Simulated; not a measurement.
# ZnCdSe2: a single-point run

Wanted: a converged single-point run for ZnCdSe2, and a check of what comes out. The structure is shown as the input types it. The cell is built on a prototype (ordering on wurtzite) and needn't be the phase found in nature.

Method: density functional or hybrid calculation with the settings of its input, plane waves (as first typed).

1 further run of the same task is left out (it didn't finish).

**1. The structure to begin with**

Symmetry: P3m1, No. 156, trigonal system. The conventional cell has a = 4.154 Å, b = 4.154 Å, c = 6.882 Å, α = 90.00°, β = 90.00°, γ = 120.00°. Zn (site symmetry 3m) has 4 Se at 2.45 to 2.51 Å as nearest neighbours. Around Cd (site symmetry 3m) lie 4 Se at 2.61 to 2.65 Å. Around Se (site symmetry 3m) lie 1 Zn at 2.45 Å and 3 Cd at 2.61 Å. Se (site symmetry 3m) is surrounded by 3 Zn at 2.51 Å and 1 Cd at 2.65 Å.

As a file:

```
CELL_PARAMETERS angstrom
4.15434 0.00000 0.00000
-2.07717 3.59777 0.00000
0.00000 0.00000 6.88218
ATOMIC_POSITIONS crystal
Zn 0.33333 0.66667 0.99887
Cd 0.66667 0.33333 0.50586
Se 0.33333 0.66667 0.35492
Se 0.66667 0.33333 0.89034
```

**2. Running it**

Input file input.yaml:

```yaml
crystal:
  lattice:
    - [4.154343168, 0.0, 0.0]
    - [-2.077171584, 3.5977667196, 0.0]
    - [0.0, 0.0, 6.8821838119]
  atoms:
    - { symbol: Zn, position: [0.3333333333, 0.6666666667, -0.0011288023] }
    - { symbol: Cd, position: [0.6666666667, 0.3333333333, 0.5058625954] }
    - { symbol: Se, position: [0.3333333333, 0.6666666667, 0.3549225752] }
    - { symbol: Se, position: [0.6666666667, 0.3333333333, 0.8903436317] }
kpoints:
  mp_grid: { grid: [6, 6, 4] }
hamiltonian:
  xc: pbe
scf:
  occupations: { method: fixed }
  n_extra_bands: 5
  max_iter: 60
output:
  forces: true
  stress: true
  eigenvalues: true
basis:
  ecutrho_ratio: 2
```

On the command line:

```sh
> dft run input.yaml --threads 4 --pin off --max-ram 3686MiB --backend cpu --events-out ev --progress --plain --runs-dir out
```

**Question.** How will this run end, and is anything wrong with its input?

The program finished normally, with warnings (cutoff below recommended). Its log warns: «basis.ecutrho_ratio = 2 (ecutrho = 840 eV) is below the records' recommended 1680 eV»

The suspect setting: basis.ecutrho_ratio is 2. The grid or cutoff for the density and potential is too coarse for the wavefunction basis: a density holds Fourier components up to twice the waves' wavevector.

Run again and compare: delete basis.ecutrho_ratio (the default then holds).

Run times: of two timed runs behind this (inputs of 4 atoms), the shorter took 1.7 s of wall time and the longer 2 s, on 4 threads (processor not recorded). For example: PBE single point, 2 s. The program was a development build.
